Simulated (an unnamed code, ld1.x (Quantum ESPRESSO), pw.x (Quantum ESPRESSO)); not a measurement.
# Sb: does the TM potential hold in the solid?

antimony, norm-conserving Troullier–Martins (Kleinman–Bylander form), made with ld1.x (Quantum ESPRESSO) 7.5 (LDA (PW92), scalar-relativistic). Core [Kr], reference 4d10 5s2 5p3. Waves: 5p (bound): rc 2.70 bohr; 4d (bound): rc 1.65 bohr; 5s (bound): rc 1.95 bohr. Local part: the s channel. Core correction: Bessel-smoothed model core, default radius (core density twice the valence density).

Crystal test: bcc Sb in pw.x 7.5, no spin, 12³ k-points, Fermi–Dirac smearing 0.01 Ry, cutoffs 170/680 Ry. The lattice is a test structure that the element need not adopt, and mesh and smearing are coarse.

pw.x input:

```
&control
  calculation='scf', prefix='x', pseudo_dir='./', outdir='./tmp', tstress=.true., disk_io='low'
/
&system
  ibrav=0, nat=1, ntyp=1, ecutwfc=170, ecutrho=680, nbnd=15,
  occupations='smearing', smearing='fd', degauss=0.01
/
&electrons
  conv_thr=1e-09, mixing_beta=0.4, electron_maxstep=70
/
ATOMIC_SPECIES
Sb 1.0 Sb.UPF
CELL_PARAMETERS angstrom
  -1.85402096 1.85402096 1.85402096
  1.85402096 -1.85402096 1.85402096
  1.85402096 1.85402096 -1.85402096
ATOMIC_POSITIONS crystal
Sb 0.0000 0.0000 0.0000
K_POINTS automatic
12 12 12 0 0 0
```

```bash
pw.x < Sb.scf.in > Sb.scf.out
```

Problem. How does the run end?

Solution. It converges; the pressure is 2.41 GPa against 0.11 GPa from all-electron LAPW. This is a poor potential for the solid. The log shows:

```
Message from routine setup:
     using ibrav=0 with symmetry is DISCOURAGED, use correct ibrav instead
     lattice parameter (alat)  =       6.0684  a.u.
     unit-cell volume          =     172.0285 (a.u.)^3
     number of electrons       =        15.00
     number of Kohn-Sham states=           15
     kinetic-energy cutoff     =     170.0000  Ry
     charge density cutoff     =     680.0000  Ry
     scf convergence threshold =      1.0E-09
     Exchange-correlation= PW
     number of k points=    72  Fermi-Dirac smearing, width (Ry)=  0.0100
     iteration #  1     ecut=   170.00 Ry     beta= 0.40
     total energy              =    -203.06940087 Ry
     estimated scf accuracy    <       0.00194675 Ry
     iteration #  2     ecut=   170.00 Ry     beta= 0.40
     total energy              =    -203.06934103 Ry
     estimated scf accuracy    <       0.00043721 Ry
     iteration #  3     ecut=   170.00 Ry     beta= 0.40
     total energy              =    -203.06938634 Ry
     estimated scf accuracy    <       0.00002044 Ry
     iteration #  4     ecut=   170.00 Ry     beta= 0.40
     total energy              =    -203.06938731 Ry
     estimated scf accuracy    <       0.00000030 Ry
     iteration #  5     ecut=   170.00 Ry     beta= 0.40
     total energy              =    -203.06938731 Ry
     estimated scf accuracy    <       0.00000003 Ry
     iteration #  6     ecut=   170.00 Ry     beta= 0.40
     the Fermi energy is    12.6468 ev
!    total energy              =    -203.06938732 Ry
     estimated scf accuracy    <          2.3E-10 Ry
     smearing contrib. (-TS)   =      -0.00226989 Ry
     The total energy is F=E-TS. E is the sum of the following terms:
     one-electron contribution =     -60.12079162 Ry
     hartree contribution      =      39.80429806 Ry
     xc contribution           =     -65.89518485 Ry
     ewald contribution        =    -116.85543903 Ry
     convergence has been achieved in   6 iterations
          total   stress  (Ry/bohr**3)                   (kbar)     P=       24.05
```

Run time: one of the runs behind this took 2.2 s on one thread of Arm Neoverse V1. The host was shared, so the time is rough.
